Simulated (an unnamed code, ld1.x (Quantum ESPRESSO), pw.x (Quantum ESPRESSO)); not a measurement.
## Equation-of-state test of one TM potential (W (Z = 74))

```json
{
 "Element": "W (Z = 74)",
 "Generator": "ld1.x (Quantum ESPRESSO) 7.5",
 "Type": "norm-conserving Troullier–Martins (Kleinman–Bylander form)",
 "Functional": "LDA (PW92)",
 "Relativity": "scalar-relativistic",
 "Frozen core": "[Xe] 4f14",
 "Valence charge": "6",
 "Reference configuration": "5d4 6s2 6p0",
 "Partial waves": "6p (bound, empty): rc 3.65 bohr; 5d (bound): rc 2.15 bohr; 6s (bound): rc 2.30 bohr",
 "Local potential": "the s channel",
 "Core correction": "none"
}
```

Atomic tests: cutoffs needed: 30 Ry and 35 Ry (the cutoffs (Ry, on a coarse ladder) from which the occupation-weighted sum of valence levels, in a spherical-Bessel basis at the reference potential, stays within 10 and 1 mRy of its value at 400 Ry); ghost test: no extra level below or beside the all-electron valence levels (p, d, s, f tested) (spherical-Bessel basis up to 400 Ry, 20 bohr box); largest excitation error: +48 meV (all-electron minus pseudo) for 5d3 6s0 6p0, out of 7 test configurations.

Crystal test: sc W in pw.x 7.5, no spin, 13³ k-points, Fermi–Dirac smearing 0.01 Ry, cutoffs 45/180 Ry. The reference is all-electron LAPW (unnamed code) with the same functional, mesh and smearing; V0 and B0 come from Birch–Murnaghan fits to the pressures at five volumes. Errors are pseudo minus all-electron; Δ is the rms difference of the E(V) curves that follow from these fits, minima aligned, over ±6 % about the mean V0. Mesh and smearing are coarse, so the numbers serve the comparison and aren't converged zero-temperature values; the lattice is a test structure that the element need not adopt.

| V (Å³/atom) | P all-electron (GPa) | P pseudo (GPa) |
| --- | --- | --- |
| 16.662 | 10.84 | 11.13 |
| 17.101 | 3.80 | 4.25 |
| 17.539 | -2.36 | -1.79 |
| 17.977 | -7.76 | -7.11 |
| 18.416 | -12.49 | -11.79 |

All-electron: a0 = 2.590 Å (V0 = 17.36 Å³/atom), B0 = 240.5 GPa.

Pseudopotential: mean pressure error (GPa): +0.53; a0 (Å): 2.591; a0 error (%): +0.07; B0 error (%): -2.7; Δ (meV/atom): 2.0. The largest radius (3.65 bohr) exceeds half the bond length (2.45 bohr), so the spheres overlap, which is one possible source of error among others.

Q: At the middle volume, how do free energy and pressure move when the wave cutoff is lowered (ecutrho kept at four times it)?

A:

| cutoff (Ry) | shift of F (meV/atom) | shift of P (GPa) |
| --- | --- | --- |
| 20 | +1652.3 | -54.84 |
| 27 | +190.2 | -11.12 |
| 36 | +2.8 | -0.11 |

The run at the middle volume (84 k-points, 6 iterations) took about 3.6 s on one core of a shared host (Neoverse-V2, 32 threads, 247 GiB, load 23).
